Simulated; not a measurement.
The elements of this relaxed trial crystal are hidden behind letters.

```
lattice vectors (Å)
   3.2513    0.0000    0.0000
   1.3083    5.0016    0.0000
   0.9129    2.3781    5.3086
fractional positions
X 0.9508 0.7483 0.7710
Z 0.1745 0.1345 0.0655
Z 0.2645 0.4117 0.4763
Q 0.3642 0.9700 0.7721
```

The calculation used DFT PBE, scalar-relativistic, plane waves, PAW. Plane waves to 420 eV, a 12×8×8 mesh through Γ for the 4-atom cell and 0.10 eV Gaussian smearing; no spin polarisation.

* Space group: P1 (No. 1)
* Conventional cell: a = 3.251 Å, b = 5.170 Å, c = 5.888 Å, α = 64.5°, β = 81.1°, γ = 75.3°
* Volume per atom: 21.58 Å³
* Density: 6.09 g/cm³
* Energy over the elements: +0.22 eV/atom
* Gap on the 12×8×8 mesh of the 4-atom cell: 0 eV (a metal)

Energies are uncorrected and count from the elements' standard states at the same level.

Question: X is a d-block element of period 4, Z is a p-block element of period 5 and Q is a p-block element of period 2. Which elements are they?

Answer: X = Zn, Z = Sn, Q = N, so the formula is ZnSn2N. Density times volume gives a mean mass of 6.09 × 21.58/1.6605 = 79.1 u per atom, and this set has 79.2 u. Around Zn lie 2 N at 1.96–1.98 Å, 2 Sn at 2.85–2.87 Å and 2 Zn at 3.25 Å; around Sn on its first site lie 1 N at 2.18 Å, 1 Zn at 2.85 Å, 5 Sn at 3.13–3.43 Å and 1 Zn at 3.41 Å; around N lie 2 Zn at 1.96–1.98 Å and 2 Sn at 2.18 Å; 1 more site not described. Other sets within the hints have nearly the same mass, so mass alone doesn't settle it; this one was computed.

An odd number of electrons in the primitive cell allows no gap without spin; a larger cell or a magnetic state could open one. A later test with randomly moved atoms came back to the same energy, though modes that don't fit the test's cell weren't probed.

Run times: of two of the runs behind this (inputs of 4 atoms; 1 unconverged or failed), the shorter lasted 2.2 min of wall time and the longer 3.6 min, on one thread of Intel Xeon Platinum 8375C (Ice Lake). Launch command: `dft run input.yaml --threads 1 --pin off --max-ram 2560MiB --backend cpu --events-out ev --progress --plain --runs-dir out`. The hosts were shared, and the program was a development build.
